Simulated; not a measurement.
**AlP (zincblende) under strain**

AlP in the zincblende structure, relaxed with r2SCAN. It is cubic, F-43m (No. 216); conventional cell a = 5.479 Å, 20.55 Å³ an atom. Al has 4 P at 2.37 Å; P has 4 Al at 2.37 Å.

The axes x, y and z are those of this cell:
```
CELL_PARAMETERS angstrom
0.00000 2.73926 2.73926
2.73926 0.00000 2.73926
2.73926 2.73926 0.00000
ATOMIC_POSITIONS crystal
Al 0.00000 0.00000 0.00000
P 0.25000 0.25000 0.25000
```

Unstrained: The PBE gap is indirect, 1.602 eV (Γ to X), below the direct gap of 3.221 eV at Γ. r2SCAN gives an indirect gap of 1.927 eV, from Γ to X; the least direct gap is 3.908 eV at Γ. HSE06 gives an indirect gap of 2.285 eV, from Γ to X; the least direct gap is 4.157 eV at Γ. Meshes: PBE 8×8×8, r2SCAN 8×8×8, HSE06 6×6×6. Strains are changes of length per length, and xy shears are angles. After each strain the atoms were relaxed again with r2SCAN within the symmetry that the strain leaves, so tilts or polar shifts that break it weren't tested; points keep the names that they have in the unstrained zone. (Simulation; spin polarisation is off.)

Changes of the least gap in eV (an overlap counts as a negative gap):
```
                                                                   strain  volume change (%)  space group     PBE  r2SCAN   HSE06  G0W0@PBE (mesh)  energy rise, r2SCAN (meV/atom)
                              xy shear, engineering strain (angle) -3.0 %                0.0         Imm2  -0.175  -0.184  -0.179            -0.17                             3.9
epitaxial -0.5 % in the plane normal to [111], free normal strain +0.25 %               -0.7          R3m  -0.038  -0.038  -0.037            -0.03                             0.7
                                              uniaxial -2.0 % along [111]               -2.0          R3m  -0.165  -0.168  -0.168            -0.16                             4.7
             epitaxial -0.5 % in the xy plane, free normal strain +0.49 %               -0.5        I-4m2  -0.044  -0.044  -0.044            -0.04                             0.5
                                                  uniaxial -0.5 % along x               -0.5        I-4m2  -0.043  -0.044  -0.044            -0.04                             0.2
```
Unstrained, G0W0@PBE with 171 empty bands, a screening cutoff of 150 eV and a 4×4×4 mesh gives 2.31 eV on its mesh; the band count follows the volume. G0W0 values are finite-basis, finite-mesh values.

Xy shear, engineering strain (angle) -3.0 %. HSE06: the gap goes from 2.285 to 2.106 eV (-0.179 eV); with r2SCAN the top three valence levels at Γ, degenerate before, become 1+1+1 from the top over 254 meV. Stress change with r2SCAN, compression positive: xx +0.03, yy +0.03, zz -0.02, xy +2.01 GPa.

Epitaxial -0.5 % in the plane normal to [111], free normal strain +0.25 %. HSE06: the gap goes from 2.285 to 2.248 eV (-0.037 eV); with r2SCAN the top three valence levels at Γ, degenerate before, become 2+1 from the top over 66 meV. Stress change with r2SCAN, compression positive: xx +0.69, yy +0.69, zz +0.69, xy -0.34, xz -0.34, yz -0.34 GPa.

Uniaxial -2.0 % along [111], other directions held. HSE06: the gap goes from 2.285 to 2.117 eV (-0.168 eV); with r2SCAN the top three valence levels at Γ, degenerate before, become 1+2 from the top over 177 meV. Stress change with r2SCAN, compression positive: xx +1.90, yy +1.90, zz +1.90, xy +0.90, xz +0.90, yz +0.90 GPa.

Epitaxial -0.5 % in the xy plane, free normal strain +0.49 %. HSE06: the gap goes from 2.285 to 2.241 eV (-0.044 eV); the X points, equivalent before, split by 54 meV, and the conduction bottom lies at those like (0, 1/2, 1/2); with r2SCAN the top three valence levels at Γ, degenerate before, become 2+1 from the top over 51 meV. Stress change with r2SCAN, compression positive: xx +0.70, yy +0.70, zz -0.01 GPa.

Uniaxial -0.5 % along x, other directions held. HSE06: the gap goes from 2.285 to 2.241 eV (-0.044 eV); the X points, equivalent before, split by 27 meV, and the conduction bottom lies at those like (0, 1/2, 1/2); with r2SCAN the top three valence levels at Γ, degenerate before, become 1+2 from the top over 25 meV. Stress change with r2SCAN, compression positive: xx +0.69, yy +0.34, zz +0.34 GPa.

The meshes of the hybrids are coarse, so their gaps aren't converged to the digits shown.

The splittings at Γ are without spin-orbit coupling, which regroups them where it is of like size or larger.

Timing: 24 timed runs behind this (inputs of 2 atoms) took 2 to 71 s of wall time each (median 18 s), on 4 threads of AMD EPYC (Zen 3). For example: PBE single point (6 runs), 2 to 4.2 s each; r2SCAN single point (6 runs), 3.8 to 7.5 s each; HSE06 single point (6 runs), 52 to 71 s each. Launch command: `dft run input.yaml --threads 4 --pin off --max-ram 4608MiB --backend cpu --events-out ev --progress --plain --runs-dir out`. This isn't a like-for-like benchmark. The hosts were shared, so the times are rough. The program was a development build.
